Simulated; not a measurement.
# A sheet of HfO₂ under strain

A free-standing layer, 3 atoms in a cell of 3.109 × 3.109 Å at 120° (1H type), 2.33 Å between its outer nuclei, built from a prototype, its stability not tested in these runs. The program: PBE+D3(BJ), PAW, 420 eV, 12×12×1 mesh. It is strained by x per cent equally along both axes, atoms relaxed; y is the tensile stress along x per length. The small cell can't ripple, as a free sheet would under compression.

```tsv
x (%)	y (N/m)
-4.0	-11.38
-2.0	-5.31
0.0	-0.01
2.0	4.57
4.0	8.46
7.0	?
```

Q: Fit y = c1 x + c2 x² to the other rows, give the stiffness, and predict the missing row.

A: Least squares on the rows shown. y = 2.478 x − 0.09132 x². The stiffness C11 + C12 is 100 c1 = 248 N/m, and the parabola would peak at x = 14 %, far outside the rows, so that is no strength. At x = 7.0 the fit asked for gives 12.87 N/m. The run gave 13.17 N/m, so the fit is 0.30 N/m too low, 1.2 % of the span of the series, against an rms of 0.01 N/m on the fitted rows. The row lies outside the fitted range. With a term in x³ added, a fit to the same known rows predicts 13.08 N/m, so most of the miss is curvature that the known rows already hold.

Spin–orbit coupling is left out, which can shift energies with elements as heavy as these.

Wall time of the runs with 3 atoms in the input, where recorded: PBE+D3(BJ) cell relaxation, 31 s on one thread of Intel Xeon Platinum 8259CL (Skylake/Cascade Lake); PBE+D3(BJ) relaxation (5 runs), 43 to 59 s each on one thread of Arm Neoverse V2. The times give a sense of scale, and aren't a controlled comparison. The hosts were shared with other jobs. The program was a development build.
